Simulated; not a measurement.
**LuH2 (fluorite): a single-point run**

Wanted: a converged single-point run for LuH2 (fluorite), and a check of what comes out. The structure is shown as the input types it.

Program: an electronic-structure code. Level of theory: DFT PBE, spin-orbit coupling, plane waves, PAW. These are calculated values, not measurements.

## (1) The system as given

The structure is cubic, space group Fm-3m (No. 225). The conventional cell has a = 5.013 Å, b = 5.013 Å, c = 5.013 Å, α = 90.00°, β = 90.00°, γ = 90.00°. Around Lu (site symmetry m-3m) lie 8 H at 2.17 Å. H (site symmetry -43m) has 4 Lu at 2.17 Å in its first shell of neighbours.

Coordinates:

```cif
data_structure
_symmetry_space_group_name_H-M 'Fm-3m'
_symmetry_Int_Tables_number 225
_cell_length_a 5.0132
_cell_length_b 5.0132
_cell_length_c 5.0132
_cell_angle_alpha 90.000
_cell_angle_beta 90.000
_cell_angle_gamma 90.000
_cell_volume 125.99
loop_
_atom_site_label
_atom_site_type_symbol
_atom_site_symmetry_multiplicity
_atom_site_Wyckoff_symbol
_atom_site_fract_x
_atom_site_fract_y
_atom_site_fract_z
_atom_site_occupancy
Lu1 Lu 4 a 0.00000 0.00000 0.00000 1
H1 H 8 c 0.25000 0.75000 0.75000 1
```

## (2) Input and run

File input.yaml:

```yaml
crystal:
  lattice:
    - [0.0, 2.5066067834, 2.5066067834]
    - [2.5066067834, 0.0, 2.5066067834]
    - [2.5066067834, 2.5066067834, 0.0]
  atoms:
    - { symbol: Lu, position: [0.0, 0.0, 0.0] }
    - { symbol: H, position: [0.25, 0.25, 0.25] }
    - { symbol: H, position: [0.75, 0.75, 0.75] }
basis:
  ecutwfc: 420
  ecutrho_ratio: 4
kpoints:
  mp_grid: { grid: [12, 12, 12] }
hamiltonian:
  xc: pbe
scf:
  occupations: { method: fermi_dirac, width: 1.0 }
  max_iter: 80
output:
  forces: true
  stress: true
magnetization:
  noncollinear: true
  spin_orbit: true
```

Command:

```
$ dft run input.yaml --threads 4 --pin off --max-ram 7168MiB --backend cpu --events-out ev --progress --plain --runs-dir out
```

Q: Will this input give a usable result? If not, why, and what should change?

The run converged and reported no error. Convergence says nothing about whether the input makes sense.

Look at the input: scf.occupations.method is fermi_dirac; scf.occupations.width is 1.0. The width is far wider than usual, so occupations near the Fermi level are blurred and the entropy term grows. A Fermi-Dirac width of 1 eV is an electron temperature of 11600 K.

To check: set scf.occupations.method to gaussian and scf.occupations.width to 0.05.

Of two timed runs behind this (inputs of 3 atoms), the shorter took 1.7 s of wall time and the longer 1.9 s, on 4 threads of AMD EPYC 9R45 (Zen 5). Of these: PBE single point with spin-orbit coupling, 1.7 s. The hosts were shared, and the program was a development build.
